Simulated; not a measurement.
Method: DFT PBE, scalar-relativistic, plane waves, PAW. Settings of the last relaxation (6-atom cell): 420 eV, 12×12×14 k points, Gaussian smearing of 0.10 eV, no spin polarisation.

The zero of energy is the elements' standard structures at the same level (N₂ as a molecule); no fitted shifts are applied.

Task: Find a candidate hexagonal metal with formula TiW₂N₃, with a formation energy near −0.74 eV/atom and a density near 12.60 g/cm³, in a cell of 6 atoms.

Result: TiW₂N₃, space group P-62m (No. 189). Around Ti lie 6 N at 2.17 Å, 2 Ti at 2.81 Å and 6 W at 2.87 Å; W has 6 N at 2.18 Å, 5 W at 2.81–2.87 Å and 3 Ti at 2.87 Å; around N lie 2 Ti at 2.17 Å and 4 W at 2.18 Å.

```xyz
6
Lattice="4.9744 0.0000 0.0000 -2.4872 4.3080 0.0000 0.0000 0.0000 2.8144" Properties=species:S:1:pos:R:3 pbc="T T T"
Ti    0.0000    0.0000    1.4072
W     2.4872    1.4360    1.4072
W     0.0000    2.8720    1.4072
N     3.3208    0.0000    0.0000
N     0.8268    1.4321    0.0000
N    -1.6604    2.8759    0.0000
```

| Quantity | Value |
| --- | --- |
| Volume per atom | 10.05 Å³ |
| Density | 12.60 g/cm³ |
| Energy over the elements | −0.74 eV/atom |
| Gap on the 12×12×14 mesh of the 6-atom cell | 0 eV (a metal) |

The structure comes from a generated guess, relaxed at this level; another structure or a mixture of phases may lie lower. Other answers may fit too; this one was computed.

Spin–orbit coupling, which can matter for W, is left out. Symmetry constrained the relaxation, so the result can be a saddle point.

Wall times with 6 atoms in the input, where recorded: PBE single point, 31 s; PBE cell relaxation (2 runs), 2.1 to 3.2 min each. They ran on one thread of Arm Neoverse V2. Launch command: `dft run input.yaml --threads 1 --pin off --max-ram 2560MiB --backend cpu --events-out ev --progress --plain --runs-dir out`. Each time covers all that its run computed. The hosts were shared with other jobs. The program was a development build.
